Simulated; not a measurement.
An input:

```yaml
crystal:
  lattice:
    - [3.8262617059, 0.0, 0.0]
    - [-1.9131308529, 3.3136398388, 0.0]
    - [0.0, 0.0, 2.4049412457]
  atoms:
    - { symbol: Fe, position: [0.0, 0.0, 0.0] }
    - { symbol: Fe, position: [0.3333333333, 0.6666666667, 0.5] }
    - { symbol: Fe, position: [0.6666666667, 0.3333333333, 0.5] }
hamiltonian:
  xc: revpbe
  pseudopotentials:
    kind: paw
    paw:
      Fe: "pseudopotentials/Fe.paw"
basis:
  ecutwfc: 420
  fft_grid_basis: typed
kpoints:
  mp_grid: { grid: [11, 11, 14], shift: [0, 0, 0] }
magnetization:
  spin_polarized: false
scf:
  occupations: { method: fermi_dirac, width: 0.1 }
  lower_state_search: "off"
output:
  stress: true
```

and its output:

```
Engine: dft, aarch64-unknown-linux-gnu
Pseudopotentials: kind: paw
Pseudopotential: Fe, paw, valence charge 16, recommended cutoff 420 eV (normal) 
Functional definition: revPBE
  parameter kappa = 1.245
  parameter beta = 0.06672455060314922
  exchange = pbe_x(kappa = kappa, mu = beta*pi^2/3)
  correlation = pbe_c(beta = beta)
Crystal: 3 atoms, lattice volume = 30.492 Å³
Basis set: ecut = 420 eV, 609 PW (Γ)
Bands: 29, of which v1, the nominal top of the filled ones, is band 24 counted from 1 (23 counted from 0)
Symmetry: 24 space group operations
Space group: P6/mmm (ITA 191), of the structure as read, at distance tolerance 3.1e-5 Å
k-points: 128 of 1694
Non-local potential: Fe, projectors of the file, l = 0: 3, l = 1: 2, l = 2: 3, l = 3: 1
PAW form: soft (Blöchl's): semilocal exchange-correlation on the pseudo side does not see the compensation charge
PAW frozen core: Fe, regenerated for the run's functional, and the local potential with it (the file was generated under x = pbe(κ = 0.804, μ = 0.2195149727645171), c = pbe(β = 0.06672455060314922))
PAW one-centre angular grid: Fe, 590 points (default); XC on 64 Gauss nodes
Initial density: superposition of atomic densities (neutral atoms: chi_scale 0, normalization atom), corrected by the library's trained network
Initial wavefunctions: pseudopotential atomic-orbital guess
Functional: x = revpbe(κ = 1.245, μ = 0.2195149727645171), c = pbe(β = 0.06672455060314922)
SCF iter   1: F=—  HF=-13450.827491 eV  |F-HF|=—  |Δ(HF+E_count)|=         —  Δρ=3.46e-2  dr2=3.82e-1  ethr=1.77e-3  ⟨swp⟩=5.2  Hψ=26979  notcnv=0  defer=106
automatic band count: the SCF goes on with 34 bands, as 29 were too few: the levels above may hold too much charge
SCF iter   2: F=—  HF=-13450.820509 eV  |F-HF|=—  |Δ(HF+E_count)|=   6.98e-3  Δρ=2.44e-2  dr2=2.11e-1  ethr=7.96e-4  ⟨swp⟩=1.0  Hψ=5377  notcnv=0  defer=114
SCF iter   3: F=—  HF=-13450.814871 eV  |F-HF|=—  |Δ(HF+E_count)|=   5.64e-3  Δρ=6.57e-3  dr2=1.21e-2  ethr=4.40e-4  ⟨swp⟩=1.0  Hψ=4216  notcnv=0  defer=114
SCF iter   4: F=—  HF=-13450.814128 eV  |F-HF|=—  |Δ(HF+E_count)|=   7.43e-4  Δρ=8.05e-4  dr2=4.24e-5  ethr=2.52e-5  ⟨swp⟩=1.0  Hψ=4216  notcnv=0  defer=114
SCF iter   5: F=—  HF=-13450.814165 eV  |F-HF|=—  |Δ(HF+E_count)|=   3.64e-5  Δρ=2.88e-4  dr2=1.61e-5  ethr=8.83e-8  ⟨swp⟩=2.0  Hψ=6255  notcnv=0  defer=114
SCF iter   6: F=-13450.814164 eV  HF=-13450.814164 eV  |F-HF|=4.88e-8  |Δ(HF+E_count)|=   1.96e-7  Δρ=1.83e-5  dr2=4.23e-8  ethr=2.08e-10  ⟨swp⟩=4.3  Hψ=18301  notcnv=0
SCF 1 converged in 6 iterations: F = -13450.814164 eV  dr2 = 4.23e-8
SCF converged after 6 iterations
Free energy (F): -13450.814164 eV
Harris-Foulkes:  -13450.814164 eV  (|F-HF|=4.88e-8)
Internal energy: -13450.644384 eV  (E = F + TS)
E sigma→0 (E₀):  -13450.729274 eV
Entropy (-TS):   -0.169780 eV (-56.593 meV/atom)
Fermi energy:    21.381379 eV
--- Per-component energies (eV) ---
  E_band       = -522.200853
  E_kinetic    = 1067.077599
  E_local      = -5796.516765  (includes V_loc(G=0)·N_el)
  E_nonlocal   = 639.738456
  E_hartree    = 2457.598350
  E_xc         = -358.887068
  E_vxc        = -462.157174  (∫ρ·V_xc dr)
  E_paw        = -4101.890352  (= ΣΔE_a)
  E_vpaw       = -885.536766  (= ΣTr[D̂ρ^β])
  E_aug_tail   = 0.002936  (compensation charges beyond the density's cutoff)
  E_ewald      = -7357.664592
  E_core_change = -0.102948  (= ΣΔE_core)
  E_smearing   = -0.169780  (= −TS)
  E_closure    = -0.000000  (closes the sum)
  Σ components = -13450.814164   (vs F -13450.814164, Δ=0.00e0)
--- Stress (GPa, compression-positive) ---
       12.157264       0.000000       0.000000
        0.000000      12.157264       0.000000
        0.000000       0.000000      10.638406
  P = ⅓ Tr σ = 11.6510 GPa (116.510 kbar)
```

Timing: the revPBE equation of state behind this (3 atoms in its input) took 3.3 s on 2 threads (processor not recorded). The program was a development build.
